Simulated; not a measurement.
Density of states of a TlInSb₂ cell (elements on a zinc blende lattice, relaxed), per eV and atom, broadened by Gaussian smearing of width 0.1 eV and averaged over bins of 0.3 eV, from 8 eV under the Fermi level at most up to where the solved bands end.

All numbers below come from DFT r2SCAN, scalar-relativistic, plane waves, PAW.

Plane waves to 500 eV, a k mesh through Γ of 4×4×3 on the computed 20-atom cell and Gaussian smearing (0.02 eV); no spin polarisation.

```xyz
20
Lattice="3.2910 3.3638 6.5214 -3.3620 -3.3435 6.5468 9.9511 -6.6915 3.2037" Properties=species:S:1:pos:R:3 pbc="T T T"
In    9.9145   -3.3384    6.4734
In    3.2800    3.3506    6.5141
In    3.2835   -3.3464    6.5078
In    6.5683   -3.3293    9.7585
In    3.2776   -0.0039    9.7805
Sb    4.9602   -5.0105   11.4051
Sb    8.2491   -4.9572    8.1217
Sb    8.2384   -5.0576   14.6402
Sb    8.1853   -8.3495   11.3713
Sb    1.5952   -1.6177   11.4207
Sb    4.9223   -1.6862    8.1485
Sb    1.6351   -4.9955    8.1413
Sb    4.9170   -5.0184    4.8613
Sb    1.6759    1.6731    8.1693
Sb    1.6379   -1.7150    4.8956
Tl    3.2702   -6.7010    9.7609
Tl    6.6054   -6.6964    6.4754
Tl    3.2779    0.0115    3.2389
Tl    6.5976    0.0135    6.4885
Tl    9.8986   -6.6788    9.7307
```

```tsv
E − E_F (eV)	total	Sb 5p	In 5p	Tl 6p	Tl 6s
-6.90	0.030	0.010	0.000	0.000	0.018
-6.60	0.455	0.146	0.009	0.006	0.231
-6.30	0.505	0.164	0.020	0.011	0.217
-6.00	0.476	0.161	0.024	0.013	0.153
-5.70	0.389	0.144	0.015	0.013	0.063
-5.40	0.351	0.136	0.013	0.016	0.028
-5.10	0.261	0.100	0.010	0.013	0.021
-4.80	0.185	0.070	0.007	0.008	0.015
-4.50	0.171	0.065	0.007	0.008	0.014
-4.20	0.101	0.038	0.004	0.004	0.010
-3.90	0.119	0.045	0.006	0.005	0.012
-3.60	0.095	0.035	0.004	0.003	0.011
-3.30	0.100	0.043	0.011	0.009	0.009
-3.00	0.564	0.321	0.121	0.097	0.005
-2.70	0.870	0.496	0.172	0.144	0.013
-2.40	0.751	0.439	0.141	0.113	0.013
-2.10	0.998	0.614	0.176	0.158	0.011
-1.80	0.975	0.620	0.154	0.156	0.009
-1.50	0.830	0.552	0.114	0.136	0.004
-1.20	0.743	0.517	0.093	0.113	0.003
-0.90	0.502	0.357	0.052	0.072	0.003
-0.60	0.369	0.277	0.035	0.046	0.001
-0.30	0.130	0.103	0.010	0.013	0.000
0.00	0.041	0.032	0.003	0.003	0.001
0.30	0.070	0.019	0.010	0.007	0.013
0.60	0.131	0.050	0.015	0.011	0.023
0.90	0.205	0.093	0.023	0.012	0.040
1.20	0.585	0.289	0.051	0.032	0.121
```

The columns after the total are the largest Löwdin projections on the valence shells of the potentials, so they needn't add up, and the weight of a shell that a potential lacks goes to other orbitals. The cell has a gap on the mesh of 0.09 eV.

Spin-orbit coupling is left out, which matters for the bands of heavy elements. The gap is read on a mesh, which can miss the band edges, so it can be too wide.

Cost: 2 runs of about 31 core-minutes in all (earlier runs that led there not counted), on Arm Neoverse V1 (shared hosts).